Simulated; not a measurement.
# ZrS (rocksalt): equation of state

One table from this session's results is given with a row withheld; the runs are named, their logs left out.

Computed with an electronic-structure code (DFT PBE, scalar-relativistic, plane waves, PAW, unless a step's input says otherwise).

1 further run of the same task is left out (it didn't finish). Runs told in other sessions of the task aren't counted.

### Starting point

It takes space group Fm-3m (No. 225, cubic). Conventional cell: a = 5.227 Å, b = 5.227 Å, c = 5.227 Å, α = 90.00°, β = 90.00°, γ = 90.00°. Zr (site symmetry m-3m) has 6 S at 2.61 Å in its first shell of neighbours. S (site symmetry m-3m) has 6 Zr at 2.61 Å in its first shell of neighbours.

Structure file:

```xyz
2
Lattice="0.0000 2.6134 2.6134 2.6134 0.0000 2.6134 2.6134 2.6134 0.0000" Properties=species:S:1:pos:R:3 pbc="T T T"
Zr    2.6134    2.6134    2.6134
S     0.0000    0.0000    0.0000
```

This cell comes from an earlier session at PBE: 17.849 Å³/atom at 0.00 GPa, on a 12×12×12 mesh.

Volume factors to run: 0.980, 1.020, 0.960, 1.040, 1.070, 1.100, 0.945.

Set-up of the first run:

File input.yaml:

```yaml
crystal:
  lattice:
    - [0.0, 2.5958678618, 2.5958678618]
    - [2.5958678618, 0.0, 2.5958678618]
    - [2.5958678618, 2.5958678618, 0.0]
  atoms:
    - { symbol: Zr, position: [0.5, 0.5, 0.5] }
    - { symbol: S, position: [0.0, 0.0, 0.0] }
basis:
  ecutwfc: 420
  ecutrho_ratio: 4
kpoints:
  mp_grid: { grid: [12, 12, 12] }
hamiltonian:
  xc: pbe
scf:
  occupations: { method: gaussian, width: 0.05 }
output:
  forces: true
  stress: true
  eigenvalues: true
```

Launch:

```
$ dft run input.yaml --threads 4 --pin off --max-ram 7168MiB --backend cpu --events-out ev --progress --plain --runs-dir out
```

Steps of the session up to this table: Volume × 0.980; Scaling the volume by 1.020; At 0.960 of the relaxed volume; Scaling the volume by 1.040; Scaling the volume by 1.070; Volume × 1.100; Scaling the volume by 0.945.

One table of the session follows, with a row left open; its other results are not shown here.

It belongs to the step «The fit». 

```
volume (Å³/atom)  energy (meV/atom)  pressure (GPa)
          16.868              24.87            8.58
          17.135              12.76            5.98
          17.492               3.05            2.83
          17.849               0.00            0.00
          18.206               2.92           -2.53
          18.563                  ?               ?
          19.099              32.37           -7.76
          19.634              62.68          -10.26
```

**Question.** Estimate the row for volume (Å³/atom) = 18.563.

Worked estimate for «energy (meV/atom)». A straight line through the neighbours (18.206, 2.92) and (19.099, 32.37) gives 2.92 + (32.37 − 2.92) × (18.563 − 18.206) / (19.099 − 18.206) = 14.69; a parabola fitted to 4 rows on both sides gives 11.42.

The run gave: energy (meV/atom): 11.17; pressure (GPa): -4.80. In «energy (meV/atom)» the line misses by +3.52 and the parabola by +0.25.

Cost: 8 of the runs behind this (PBE single point; inputs of 2 atoms) took 0.82 to 5.4 s of wall time each (median 0.93 s), on 4 threads of Arm Neoverse V1. The hosts were shared, and the program was a development build.
